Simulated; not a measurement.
The elements of this relaxed trial crystal are hidden behind letters.

```
lattice vectors (Å)
   2.8949    0.0000    0.0000
   0.0000    2.8949    0.0000
   0.0000    0.0000   12.2608
fractional positions
X 0.0000 0.0000 0.8320
X 0.0000 0.0000 0.1680
X 0.5000 0.5000 0.3348
X 0.0000 0.0000 0.5000
X 0.5000 0.5000 0.6652
Z 0.5000 0.5000 0.0000
Q 0.0000 0.0000 0.0000
Q 0.5000 0.5000 0.1698
Q 0.0000 0.0000 0.3346
Q 0.5000 0.5000 0.5000
Q 0.0000 0.0000 0.6654
Q 0.5000 0.5000 0.8302
```

These are results of DFT PBE, scalar-relativistic, plane waves, PAW, not measurements. Cutoff 420 eV, Γ-centred 14×14×4 mesh (12-atom cell), Gaussian smearing of 0.10 eV, collinear spin.

| Item | Value |
| --- | --- |
| Space group | P4/mmm (No. 123) |
| Conventional cell | a = 2.895 Å, c = 12.261 Å |
| Volume per atom | 8.56 Å³ |
| Density | 4.38 g/cm³ |
| Energy over the elements | −1.04 eV/atom |
| Gap on the 14×14×4 mesh of the 12-atom cell | 0 eV (a metal) |
| Net moment per atom | 0.24 μB |

Energies are uncorrected and count from the elements' standard states at the same level.

Problem. X is a p-block element of period 3, Z is a d-block element of period 4 and Q is a p-block element of period 2. Which elements are they?

Solution. X = Al, Z = Cr, Q = N, so the formula is Al5CrN6. Density times volume gives a mean mass of 4.38 × 8.56/1.6605 = 22.6 u per atom, and this set has 22.6 u. Al on a site of symmetry 4mm is surrounded by 6 N at 2.04–2.06 Å; Cr has 6 N at 2.05–2.08 Å; N on a site of symmetry 4/mmm is surrounded by 4 Cr at 2.05 Å and 2 Al at 2.06 Å; 5 more sites not described. Other sets within the hints have nearly the same mass, so mass alone doesn't settle it; this one was computed.

The magnetic state reached may not be the lowest. Symmetry constrained the relaxation, so the result can be a saddle point.

Wall times with 12 atoms in the input, where recorded: PBE single point, 64 s; PBE cell relaxation (2 runs), 7.4 to 13 min each. They ran on one thread of Intel Xeon at 2.5 GHz (Skylake/Cascade Lake). Launch command: `dft run input.yaml --threads 1 --pin off --max-ram 2560MiB --backend cpu --events-out ev --progress --plain --runs-dir out`. The times give a sense of scale, and aren't a controlled comparison. The hosts were shared, and the program was a development build.
